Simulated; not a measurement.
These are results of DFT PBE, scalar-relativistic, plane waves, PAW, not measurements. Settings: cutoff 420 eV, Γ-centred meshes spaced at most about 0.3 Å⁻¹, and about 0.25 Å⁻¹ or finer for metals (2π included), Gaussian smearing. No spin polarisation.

Temperature and zero-point effects are left out.

Two forms of Li₂Ge₂N₃ were relaxed alike.

A. Space group P3 (No. 143), trigonal, a = 5.360 Å, c = 6.718 Å. Around Li on its first site lie 3 N at 2.05 Å and 1 Li at 2.12 Å; Li on its second site has 3 N at 2.05 Å and 1 Li at 2.12 Å; around Ge on its first site lie 3 N at 1.84 Å; Ge on its second site has 3 N at 1.82 Å; N has 2 Ge at 1.82–1.84 Å and 2 Li at 2.05 Å.

B. Space group Imm2 (No. 44), orthorhombic, a = 3.728 Å, b = 8.727 Å, c = 5.122 Å. Li on its first site is surrounded by 2 N at 1.87 Å, 2 N at 2.40 Å, 2 Li at 2.65 Å and 4 Ge at 2.69 Å; Li on its second site is surrounded by 3 N at 2.05 Å; Ge has 2 N at 1.88–1.93 Å, 2 N at 2.06 Å and 2 Li at 2.69 Å; N on a site of symmetry m has 1 Ge at 1.93 Å, 1 Li at 2.05 Å, 2 Ge at 2.06 Å and 1 Li at 2.40 Å; N on a site of symmetry mm2 is surrounded by 2 Li at 1.87 Å, 2 Ge at 1.88 Å and 1 Li at 2.05 Å.

Task: Which would you expect to be lower, and how large is the difference?

Result: B is lower, by 76 meV/atom. A has space group P3 (No. 143), 23.9 Å³/atom and no gap on its mesh; B has space group Imm2 (No. 44), 11.9 Å³/atom and no gap. Counting N atoms around Ge and Li (those within 1.25 times the shortest such distance or 1.15 times the sum of covalent radii, 1.27 where that leaves under three; a plus sign parts nearer from farther groups; a slash parts the counts of unlike sites), A has Li 3, Ge 3 and B has Li 3/2+2, Ge 4. Origin: A, invented; B, invented, then shaken at random and relaxed again.

Weakly bound directions are ill-defined at this level, which has no dispersion term (P3), and this can change margins and order among such cells. In P3, Imm2 an odd number of electrons in the primitive cell allows no gap without spin; a larger cell or a magnetic state could open one. Cells relaxed within their symmetry can be saddle points.
